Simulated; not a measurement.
**Au at a changed volume — field gradients at the nuclei**

The cell is a COD entry, relaxed with PBE at fixed cell and then changed (volume scaled by 1.04, ions relaxed).

```yaml
crystal:
  lattice:
    - [2.93816, 0.00000, 0.00000]
    - [-1.46908, 2.54452, 0.00000]
    - [0.00000, 0.00000, 4.94422]
  atoms:
    - { symbol: Au, position: [0.33333, 0.66667, 0.75000] }
    - { symbol: Au, position: [0.66667, 0.33333, 0.25000] }
```

Sites (sets of like atoms) are named by element and the number of their first atom in this list.

All values are calculated (DFT, PBE, plane waves and PAW, scalar-relativistic, 420 eV cutoff, Γ-centred 18×18×10 k-points, Fermi–Dirac smearing 0.05 eV), not measured.

V_zz is the principal component of the electric field gradient with the largest magnitude, η = (V_xx − V_yy)/V_zz and C_Q = eQV_zz/h. Directions are in the Cartesian axes of the cell vectors above, for the atom listed; none is given where the gradient is under 0.02 or η is above 0.95.

Q: Give the quadrupolar parameters of the distinct sites.

A: 

```csv
site,first atom,first shell,V_zz (10²¹ V/m²),η,"direction of V_zz (x, y, z)"
Au,1,12 Au at 2.94–3.00 Å,0.81,0.00,0.00 0.00 1.00
```

An axis of threefold or higher order runs through Au, so V_zz lies along it and η is zero.

With no gap above 0.1 eV, as in a metal, the gradients can converge slowly in k. Spin–orbit coupling is left out, which by the program's warning shifts gradients at and beside heavy atoms such as Au by some per cent, and by up to a factor of two.

The run behind this (2 atoms in its input) took 12 s of wall time on one thread of Arm Neoverse V1, with a peak memory of 0.46 GiB. Command: `dft run input.yaml --threads 1 --pin off --max-ram 3072MiB --backend cpu --events-out ev --progress --plain --runs-dir out`. The host was shared with other jobs. The program was a development build.
